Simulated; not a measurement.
An added O started as a split pair with a Zn atom in wurtzite ZnO, 97 atoms, charge 0

All numbers come from an electronic-structure code (PAW, plane waves, no spin–orbit coupling) at the single k point (¼, ¼, ¼) without its symmetry partners. The atoms were relaxed with PBEsol in a fixed cell; other functionals are single points on those atoms unless said otherwise. The valence top and gap of the host come from its small cell on a dense mesh, with the band extrema sought between the mesh points, lined up by the mean potential, PBEsol gap 0.70 eV, HSE06 gap 2.53 eV.

Relaxed structure:

```cif
data_structure
_symmetry_space_group_name_H-M 'P 1'
_symmetry_Int_Tables_number 1
_cell_length_a 9.6898
_cell_length_b 11.1888
_cell_length_c 10.4290
_cell_angle_alpha 90.000
_cell_angle_beta 90.000
_cell_angle_gamma 90.000
_cell_volume 1130.68
loop_
_atom_site_label
_atom_site_type_symbol
_atom_site_fract_x
_atom_site_fract_y
_atom_site_fract_z
_atom_site_occupancy
Zn1 Zn 0.16614 0.08267 0.24939 1
Zn2 Zn 0.16605 0.08185 0.75140 1
Zn3 Zn 0.00129 0.33221 0.25110 1
Zn4 Zn 0.00101 0.33236 0.74975 1
Zn5 Zn 0.50021 0.08080 0.25089 1
Zn6 Zn 0.50001 0.08139 0.75033 1
Zn7 Zn 0.33582 0.33258 0.24901 1
Zn8 Zn 0.33042 0.32829 0.75322 1
Zn9 Zn 0.16796 0.58269 0.24855 1
Zn10 Zn 0.16728 0.58011 0.74888 1
Zn11 Zn 0.99995 0.83177 0.24978 1
Zn12 Zn 0.99980 0.83126 0.75106 1
Zn13 Zn 0.83407 0.08148 0.24966 1
Zn14 Zn 0.83532 0.08124 0.75184 1
Zn15 Zn 0.66711 0.33063 0.24913 1
Zn16 Zn 0.67220 0.32803 0.75322 1
Zn17 Zn 0.49747 0.58248 0.22163 1
Zn18 Zn 0.50290 0.57982 0.73682 1
Zn19 Zn 0.33144 0.83143 0.24873 1
Zn20 Zn 0.33326 0.83412 0.74873 1
Zn21 Zn 0.83314 0.58206 0.24794 1
Zn22 Zn 0.83852 0.57945 0.75368 1
Zn23 Zn 0.66565 0.82907 0.24933 1
Zn24 Zn 0.66720 0.83624 0.75360 1
Zn25 Zn 0.99851 0.16816 0.50107 1
Zn26 Zn 0.00024 0.16563 0.00031 1
Zn27 Zn 0.33254 0.16234 0.49978 1
Zn28 Zn 0.33347 0.16402 0.00187 1
Zn29 Zn 0.16873 0.41566 0.49859 1
Zn30 Zn 0.16660 0.41515 0.00127 1
Zn31 Zn 0.99868 0.66675 0.50064 1
Zn32 Zn 0.00150 0.66513 0.00096 1
Zn33 Zn 0.66889 0.15896 0.50110 1
Zn34 Zn 0.66691 0.16317 0.00123 1
Zn35 Zn 0.50376 0.39044 0.51103 1
Zn36 Zn 0.50105 0.41415 0.99227 1
Zn37 Zn 0.30797 0.67993 0.50389 1
Zn38 Zn 0.33285 0.66591 0.98916 1
Zn39 Zn 0.15966 0.92180 0.50101 1
Zn40 Zn 0.16606 0.91524 0.00009 1
Zn41 Zn 0.83263 0.41549 0.49836 1
Zn42 Zn 0.83497 0.41397 0.00237 1
Zn43 Zn 0.68993 0.67466 0.51231 1
Zn44 Zn 0.66737 0.66498 0.99182 1
Zn45 Zn 0.49825 0.91315 0.49877 1
Zn46 Zn 0.49897 0.91547 0.00172 1
Zn47 Zn 0.83353 0.91637 0.50058 1
Zn48 Zn 0.83408 0.91487 0.00236 1
O1 O 0.99967 0.16610 0.18927 1
O2 O 0.00027 0.16564 0.69019 1
O3 O 0.33406 0.16491 0.19083 1
O4 O 0.33292 0.16304 0.68902 1
O5 O 0.16814 0.41523 0.19034 1
O6 O 0.16815 0.41417 0.68805 1
O7 O 0.00014 0.66565 0.18929 1
O8 O 0.00173 0.66528 0.68947 1
O9 O 0.66667 0.16346 0.18995 1
O10 O 0.66812 0.16243 0.69016 1
O11 O 0.50205 0.41256 0.18339 1
O12 O 0.50125 0.40647 0.69958 1
O13 O 0.32680 0.66909 0.17748 1
O14 O 0.33226 0.66672 0.68835 1
O15 O 0.16507 0.91655 0.18883 1
O16 O 0.16511 0.91582 0.68973 1
O17 O 0.83411 0.41453 0.19105 1
O18 O 0.83410 0.41483 0.68830 1
O19 O 0.66924 0.66518 0.18241 1
O20 O 0.67481 0.66894 0.70058 1
O21 O 0.49952 0.91417 0.19070 1
O22 O 0.50059 0.91509 0.68810 1
O23 O 0.83246 0.91453 0.19111 1
O24 O 0.83461 0.91564 0.68955 1
O25 O 0.16387 0.08589 0.43838 1
O26 O 0.16658 0.08201 0.94014 1
O27 O 0.00100 0.33318 0.43984 1
O28 O 0.00087 0.33174 0.93897 1
O29 O 0.50012 0.08063 0.44006 1
O30 O 0.49979 0.08170 0.93956 1
O31 O 0.33438 0.32977 0.43889 1
O32 O 0.33174 0.33022 0.94151 1
O33 O 0.15893 0.58088 0.43739 1
O34 O 0.16534 0.58028 0.93696 1
O35 O 0.99858 0.83250 0.43922 1
O36 O 0.99972 0.83146 0.93987 1
O37 O 0.83611 0.08079 0.43877 1
O38 O 0.83427 0.08110 0.94061 1
O39 O 0.67217 0.32375 0.43809 1
O40 O 0.66993 0.32967 0.94148 1
O41 O 0.45182 0.61210 0.39890 1
O42 O 0.50014 0.58126 0.93224 1
O43 O 0.32553 0.84240 0.43765 1
O44 O 0.33298 0.83441 0.93696 1
O45 O 0.83816 0.58107 0.43675 1
O46 O 0.83602 0.57995 0.94160 1
O47 O 0.66709 0.83220 0.43944 1
O48 O 0.66641 0.83416 0.94177 1
O49 O 0.54214 0.55934 0.49565 1
```

Chemical potentials μ are those of reference phases of the elements at zero temperature by the same functional (the usual solids, diamond for C, grey Sn, and the molecules H2, N2, O2, F2, Cl2, Br2 and S8).

```tsv
functional	E(defect) − E(host) − Σ nμ + q·E_VBM (eV)	monopole (eV)	alignment (eV)	formation energy at E_F = VBM (eV)	moment (μB)	wall time, shared host
PBEsol	1.70	0.00	0.00	1.70	0 (no spin)	10 s on NVIDIA GB200 (relaxation)
```

(1) Estimate the formation energy and moment that HSE06 gives on these atoms.

HSE06 one-electron levels near the gap (the ten most localised at most), from the host's valence top:

```tsv
level (eV)	spin	filling	atoms sharing it	element of the atom with most weight
-0.28	both	2.00	72.6	spread
-0.13	both	2.00	76.0	spread
-0.04	both	2.00	75.0	spread
0.13	both	2.00	5.6	O
0.18	both	2.00	5.1	O
```

All elements are taken at their own reference at once; growth conditions shift these energies, within the limits that competing phases set.

One k point and a cell of this size can leave errors of several tenths of an eV in such numbers.

Answers

(1) 2.06 eV at E_F = VBM, moment 0 (no spin).
